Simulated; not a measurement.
Theory: DFT PBE, scalar-relativistic, plane waves, PAW. Settings: cutoff 420 eV, Γ-centred meshes spaced at most about 0.3 Å⁻¹, and about 0.25 Å⁻¹ or finer for metals (2π included), Gaussian smearing. No spin polarisation.

Each guess is relaxed in cell and atoms at zero pressure, on a coarse mesh first where it starts far from rest and then on a converged one. The steps can't lower the symmetry of the start, but it can rise. Energies are static (0 K, no zero-point motion).

Two unrelaxed guesses for LuBe3:

A.

```
Lu Be
1.0
     0.00000    3.04211    3.04211
     3.04211    0.00000    3.04211
     3.04211    3.04211    0.00000
Lu Be
1 3
Cartesian
  0.0000 0.0000 0.0000
  3.0421 3.0421 3.0421
  1.5211 1.5211 1.5211
  4.5632 4.5632 4.5632
```

B.

```
Lu Be
1.0
    -2.10744    2.10744    2.70445
     2.10744   -2.10744    2.70445
     2.10744    2.10744   -2.70445
Lu Be
1 3
Direct
  0.50000 0.50000 0.00000
  0.75000 0.25000 0.50000
  0.25000 0.75000 0.50000
  0.00000 0.00000 0.00000
```

Question: Which guess leads to the lower structure, and by how much?

Answer: Both fall into one structure. A: Fm-3m at 14.1 Å³/atom → Fm-3m (BiF3 (D0_3) type) at 12.7 Å³/atom; B: I4/mmm at 12.0 Å³/atom → Fm-3m (BiF3 (D0_3) type) at 12.7 Å³/atom. Conventional cell: a = 5.876 Å. Lu has 8 Be at 2.54 Å and 6 Be at 2.94 Å; around Be on a site of symmetry m-3m lie 8 Be at 2.54 Å and 6 Lu at 2.94 Å; Be on a site of symmetry -43m has 4 Be at 2.54 Å, 4 Lu at 2.54 Å and 6 Be at 2.94 Å.

```cif
data_structure
_symmetry_space_group_name_H-M 'P 1'
_symmetry_Int_Tables_number 1
_cell_length_a 4.1552
_cell_length_b 4.1552
_cell_length_c 4.1552
_cell_angle_alpha 60.000
_cell_angle_beta 60.000
_cell_angle_gamma 60.000
_cell_volume 50.73
loop_
_atom_site_label
_atom_site_type_symbol
_atom_site_fract_x
_atom_site_fract_y
_atom_site_fract_z
_atom_site_occupancy
Lu1 Lu 0.00000 0.00000 0.00000 1
Be1 Be 0.50000 0.50000 0.50000 1
Be2 Be 0.25000 0.25000 0.25000 1
Be3 Be 0.75000 0.75000 0.75000 1
```

Ends held by symmetry can be saddle points. This end isn't the lowest form computed: that has the Ni3Sn (D0_19) type, space group P6_3/mmc (No. 194) and lies 122 meV/atom below it. Even the lowest of the cells shown lies +0.15 eV/atom against the elements. Some candidate types were left out of the draw beforehand, so a known form may be missing.
